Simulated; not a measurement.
**Mg2ZnTe3: competing structures**

The calculation used DFT PBE, scalar-relativistic, plane waves, PAW. Settings: cutoff 420 eV, Γ-centred meshes spaced at most about 0.3 Å⁻¹, and about 0.25 Å⁻¹ or finer for metals (2π included), Gaussian smearing. No spin polarisation.

Formation energies are uncorrected and refer to the elements' standard structures at the same level.

These are static total energies at zero pressure. The comparison covers the computed candidates alone. For metals, differences of a few meV/atom aren't resolved. Spin–orbit coupling, which can matter for Te, is left out. Kohn–Sham gaps at this level usually fall short of measured ones. The missing spin–orbit coupling can work the other way here. The reference form of Te is held partly by dispersion forces, which this level lacks.

Invented guesses were relaxed alike, and ends that match in structure were merged. ΔE counts from the first row. Coordination counts Te atoms around Mg and Zn (those within 1.25 times the shortest such distance or 1.15 times the sum of covalent radii). The ends were matched against large subsets of the Crystallography Open Database and the Materials Project, so a missing match doesn't prove that a structure is unreported.

| # | reached from | type and space group | atoms | Å³/atom | coordination | ΔE (meV/atom) | gap on mesh (eV) | in databases |
| --- | --- | --- | --- | --- | --- | --- | --- | --- |
| 1 | Mg and Zn ordered on wurtzite sites | P6_3mc (No. 186) | 12 | 32.8 | Mg 4, Zn 4 | 0 | 1.41 | no match |
| 2 | Mg and Zn ordered on nickel arsenide sites | P6_3/mmc (No. 194) | 12 | 25.9 | Mg 6, Zn 6 | 136 | 0.07 | no match |
| 3 | Mg and Zn ordered on rock salt sites | I4/mmm (No. 139) | 6 | 25.9 | Mg 6, Zn 6 | 149 | 0.00 | no match |
| 4 | Mg and Zn ordered on rock salt sites | P-3m1 (No. 164) | 6 | 25.9 | Mg 6, Zn 6 | 153 | 0.00 | no match |

The lowest: Space group P6_3mc (No. 186), hexagonal, a = 4.516 Å, c = 22.307 Å. Mg on its first site is surrounded by 4 Te at 2.79–2.83 Å; Mg on its second site is surrounded by 4 Te at 2.79–2.82 Å; Zn is surrounded by 4 Te at 2.68–2.74 Å; Te on its first site has 1 Zn at 2.68 Å and 3 Mg at 2.79 Å; Te on its second site has 3 Zn at 2.74 Å and 1 Mg at 2.83 Å; 1 more site not described. Its energy over the elements is −0.727 eV/atom. Whether it is stable depends on the other phases of the system, which aren't compared here. An observed structure of this formula, if there is one, may be missing.

```
Mg Zn Te
1.0
     4.51649    0.00000    0.00000
    -2.25824    3.91139    0.00000
     0.00000    0.00000   22.30666
Mg Zn Te
4 2 6
Direct
  0.33333 0.66667 0.33744
  0.33333 0.66667 0.66637
  0.66667 0.33333 0.16637
  0.66667 0.33333 0.83744
  0.33333 0.66667 0.00190
  0.66667 0.33333 0.50190
  0.33333 0.66667 0.12223
  0.33333 0.66667 0.46433
  0.33333 0.66667 0.79273
  0.66667 0.33333 0.29273
  0.66667 0.33333 0.62223
  0.66667 0.33333 0.96433
```

The second: Space group P6_3/mmc (No. 194), hexagonal, a = 4.200 Å, c = 20.328 Å. Around Mg lie 6 Te at 2.98 Å, 1 Zn at 3.35 Å and 1 Mg at 3.46 Å; around Zn lie 6 Te at 2.91 Å and 2 Mg at 3.35 Å; Te on a site of symmetry -6m2 has 6 Mg at 2.98 Å; around Te on a site of symmetry 3m lie 3 Zn at 2.91 Å and 3 Mg at 2.98 Å. Counting Te atoms around Mg and Zn, the first has Mg 4, Zn 4 and the second has Mg 6, Zn 6. Cells relaxed within their symmetry can be saddle points. Some types were kept out of the candidates beforehand, so the set may lack a known form.
